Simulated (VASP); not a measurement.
In2GaAs3:

```xyz
6
Lattice="-2.0950 6.2800 2.9650 2.0950 -6.2800 2.9650 2.0950 6.2800 -2.9650" Properties=species:S:1:pos:R:3 pbc="T T T"
In    0.0000    8.3738    0.0000
In    0.0000    4.1862    0.0000
Ga    0.0000    0.0000    0.0000
As    2.0950    4.1862    1.4825
As    0.0000    2.0938    4.4475
As    2.0950    0.0000    1.4825
```

The cell was built by a generator and needn't be a form met in nature.

- Program: VASP 6.6.1
- Task: relaxation of cell and atoms
- Functional: PBE
- Potentials or basis: VASP PAW PBE potentials, release 64 (In_d, Ga_d, As)
- Cutoff: 520 eV
- k mesh: 4 × 4 × 4
- Occupations: gaussian, width 0.15 eV
- Spin: no spin polarisation

At the start: pressure 4.4 GPa; volume 26.01 Å³/atom.

Where does the relaxation end?

Over 11 steps the energy falls by 59.3 meV/atom and the volume is 27.66 Å³/atom (+6.4 %); space group Imm2 (No. 44, to 0.05 Å).

Step by step:
```
step  energy change (eV)  largest force (eV/Å)  pressure (GPa)  volume (Å³)
   1              0.0000                1.3393            4.39       156.04
   2             -0.2603                0.5032           -1.80       172.68
   3             -0.2675                0.6216           -0.89       169.96
   4             -0.3258                0.3834           -0.51       167.87
   5             -0.3529                0.1251            0.22       165.57
   6             -0.3531                0.1460            0.30       165.39
   7             -0.3545                0.0455           -0.88       166.54
   8             -0.3546                0.1506           -0.13       166.17
   9             -0.3546                0.0809           -0.06       166.21
  10             -0.3546                0.0845           -0.13       166.24
  11             -0.3557                0.0731           -0.26       165.99
```

Final structure:
```
In Ga As
1.0
    -2.14834    6.41659    3.01032
     2.14834   -6.41659    3.01032
     2.14834    6.41659   -3.01032
In Ga As
2 1 3
Direct
  0.66533 0.99996 0.66537
  0.33459 0.99996 0.33463
  0.00047 0.00047 0.00000
  0.60291 0.76166 0.84125
  0.92042 0.76166 0.15876
  0.22628 0.72628 0.50000
```

Caveat: the k mesh is coarse (spacing up to 0.46 Å⁻¹), so the values aren't converged.

Time and hardware: the PBE cell relaxation behind this (6 atoms in its input) took 5.6 min (wall time) on one MPI rank of AMD EPYC 7R43 (Zen 3). Launch command: `mpirun -np 1 vasp_std > vasp.out`. The host was shared, so the time is rough.
